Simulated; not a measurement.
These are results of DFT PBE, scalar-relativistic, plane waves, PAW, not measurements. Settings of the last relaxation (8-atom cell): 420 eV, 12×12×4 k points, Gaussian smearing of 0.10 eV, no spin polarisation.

Formation energies are uncorrected and count from the elements' standard states at the same level.

Q: Propose a candidate for a trigonal metal that holds Zn and 2 more elements, with a formation energy near −1.22 eV/atom and a density near 5.60 g/cm³, in a cell of 8 atoms. Its symmetry should be P3m1 (No. 156).

A: BeZn4O3, space group P3m1 (No. 156). Be is surrounded by 1 O at 1.58 Å and 3 O at 1.82 Å; around Zn on its first site lie 3 O at 1.99 Å and 3 Zn at 2.75 Å; around Zn on its second site lie 4 O at 1.93–1.96 Å; around O on its first site lie 4 Zn at 1.93–1.99 Å; 4 more sites not described.

```
Be Zn O
1.0
     3.02287    0.00000    0.00000
    -1.51143    2.61788    0.00000
     0.00000    0.00000   11.92827
Be Zn O
1 4 3
Cartesian
  0.0000 1.7453 2.4640
  0.0000 1.7453 7.8122
  0.0000 0.0000 4.9319
  0.0000 0.0000 11.8951
  1.5114 0.8726 9.9354
  0.0000 0.0000 6.8650
  0.0000 1.7453 4.0451
  0.0000 0.0000 1.9353
```

| Item | Value |
| --- | --- |
| Volume per atom | 11.80 Å³ |
| Density | 5.60 g/cm³ |
| Energy over the elements | −1.22 eV/atom |
| Gap on the 12×12×4 mesh of the 8-atom cell | 0 eV (a metal) |

It was reached by relaxing an invented guess, and it needn't be the stable form of this composition. The answer needn't be unique; the calculation gave this one.

A structure relaxed within its symmetry needn't be a true minimum.

Wall times with 8 atoms in the input, where recorded: PBE single point (2 runs), 33 to 34 s each; PBE cell relaxation (2 runs), 54 s to 4 min each. They ran on one thread of AMD EPYC 7R43 (Zen 3). Launch command: `dft run input.yaml --threads 1 --pin off --max-ram 2560MiB --backend cpu --events-out ev --progress --plain --runs-dir out`. Each time covers all that its run computed. The hosts were shared, so the times are rough. The program was a development build.
